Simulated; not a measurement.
**Sn3GeTe4 (R3m)**

The calculation used an electronic-structure code, DFT PBE, scalar-relativistic, plane waves, PAW.

Settings: cutoff 420 eV, Γ-centred mesh 6×6×6 on the computed 8-atom cell, Gaussian smearing of 0.01 eV; no spin polarisation.

The structure is relaxed at this level of theory with its symmetry kept, and needn't be the ground state of this composition.

```cif
data_structure
_symmetry_space_group_name_H-M 'P 1'
_symmetry_Int_Tables_number 1
_cell_length_a 6.3784
_cell_length_b 6.3784
_cell_length_c 6.3784
_cell_angle_alpha 88.962
_cell_angle_beta 88.962
_cell_angle_gamma 88.962
_cell_volume 259.37
loop_
_atom_site_label
_atom_site_type_symbol
_atom_site_fract_x
_atom_site_fract_y
_atom_site_fract_z
_atom_site_occupancy
Sn1 Sn 0.50418 0.00473 0.00473 1
Sn2 Sn 0.00473 0.50418 0.00473 1
Sn3 Sn 0.00473 0.00473 0.50418 1
Ge1 Ge 0.48203 0.48203 0.48203 1
Te1 Te 0.03487 0.51703 0.51703 1
Te2 Te 0.51703 0.03487 0.51703 1
Te3 Te 0.51702 0.51702 0.03487 1
Te4 Te 0.01940 0.01940 0.01940 1
```

```json
{
 "Space group": "R3m (No. 160)",
 "Volume per atom": "32.42 Å³",
 "Formation energy from the elements' standard states (uncorrected)": "-0.228 eV/atom",
 "Kohn–Sham band gap": "0.22 eV",
 "Orbital (Löwdin) character of the top 1 eV of the valence band": "Te 5p 62 %, Sn 5s 16 %, Sn 5p 13 %",
 "Orbital (Löwdin) character of the lowest 1 eV of the conduction band": "Sn 5p 59 %, Ge 4p 17 %, Te 5p 10 %, Te 5s 8 %",
 "Bulk modulus": "29 GPa",
 "Its pressure derivative": "6.9",
 "Electronic dielectric constant xx, yy, zz (independent particles)": "42.0, 42.0, 39.0",
 "Bader charge by site (e)": "Sn (3 in the cell) 0.65, Ge (1 in the cell) 0.40, Te (3 in the cell) -0.57, Te (1 in the cell) -0.63"
}
```

Spin-orbit coupling is left out, which matters for the bands of heavy elements.

The cell was found from a structure generator's guess, not taken from experiment. Kohn–Sham gaps at this level usually fall short of measured ones. Löwdin shares on free-atom orbitals overweight diffuse shells in the empty bands.

Cost: 3 of the runs behind this (inputs of 8 atoms) needed 13 s to 4.2 min of wall time each, on 4 threads of AMD EPYC 9R45 (Zen 5). Among them: PBE cell relaxation, 13 s; PBE single point, 43 s. Launch command: `dft run input.yaml --threads 4 --pin off --max-ram 8192MiB --backend cpu --events-out ev --progress --plain --runs-dir out`. The times give a sense of scale, and aren't a controlled comparison. The hosts were shared, and the program was a development build.
